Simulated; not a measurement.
Levels of theory for Al3BP4 (ordering on zincblende)

All numbers come from an electronic-structure code. No spin polarisation. The prototype was imposed, so other structures may be more stable.

Al3BP4 as one 8-atom ordering (Pmm2) on the zincblende lattice, relaxed with r2SCAN. Space group Pmm2 (No. 25), orthorhombic; conventional cell a = 3.677 Å, b = 7.443 Å, c = 5.305 Å, 18.15 Å³ an atom. Around B lie 4 P at 2.01–2.14 Å; around P lie 2 B at 2.14 Å and 2 Al at 2.35 Å; around Al lie 4 P at 2.33–2.35 Å; around P lie 1 B at 2.01 Å and 3 Al at 2.34–2.41 Å; around Al lie 4 P at 2.33–2.41 Å; around P lie 4 Al at 2.33 Å.

```
B P Al
1.0
     3.67741    0.00000    0.00000
     0.00000    7.44305    0.00000
     0.00000    0.00000    5.30500
B P Al
1 4 3
Direct
  0.00000 0.00000 0.98973
  0.50000 0.00000 0.19560
  0.00000 0.22112 0.77193
  0.50000 0.50000 0.27201
  0.00000 0.77888 0.77193
  0.50000 0.23139 0.49834
  0.00000 0.50000 0.00213
  0.50000 0.76861 0.49834
```

Relaxed lattice by functional, symmetry kept:
```
functional  k mesh  a (Å)  b (Å)  c (Å)  volume (Å³/atom)
       PBE   6×4×6  3.690  7.472  5.330             18.37
    r2SCAN   6×4×4  3.677  7.443  5.305             18.15
```

On this one geometry the levels give:
```tsv
level	k mesh	gap (eV)	kind	edges	least direct gap (eV)
PBE	8×4×6	1.00	direct	Γ	1.00
r2SCAN	8×4×6	1.29	direct	Γ	1.29
HSE06	4×2×4	1.70	indirect	Γ → X	1.71
PBE0	4×2×4	2.38	indirect	Γ → X	2.40
```
PBE: smearing of 0.02 eV; the others have fixed occupations.
Wave cutoffs: 420 eV, 500 eV (r2SCAN).

With HSE06 the valence top lies at Γ and the conduction bottom at X, 1.70 eV higher; the smallest vertical gap, at Γ, is 1.71 eV. Least and direct gap differ so little that the kind isn't settled. The lowest empty level at Γ lies only 12 meV higher, so the place of the conduction bottom isn't settled. With r2SCAN, at Γ the top three valence levels group as 1+1+1 from the top, spread over 278 meV.

r2SCAN covers 41 % of the step from PBE to HSE06, while HSE06 needs about 3 times r2SCAN's rough cost (on a coarser mesh). Direct and least gap lie within 0.04 eV at some levels, so the kind of gap isn't settled.

r2SCAN (ground state on 6×4×4): ε∞: 8.21, 8.20 and 8.17 along x, y and z. Born charges, averaged over directions: B +1.04, P -2.28 to -1.53, Al +2.11 to +2.23 e.

The splittings at Γ are without spin-orbit coupling, which regroups them where it is of like size.

Time and hardware: 7 timed runs behind this (inputs of 8 atoms) needed 13 s to 2.3 min of wall time each (median 40 s), on 4 threads of Arm Neoverse V1. For example: PBE band structure, 13 s; r2SCAN single point, 18 s; PBE relaxation, 35 s; r2SCAN relaxation, 40 s; HSE06 single point, 61 s; PBE0 single point, 61 s. Launch command: `dft run input.yaml --threads 4 --pin off --max-ram 6451MiB --backend cpu --events-out ev --progress --plain --runs-dir out`. Each time covers all that its run computed. The hosts were shared, and the program was a development build.
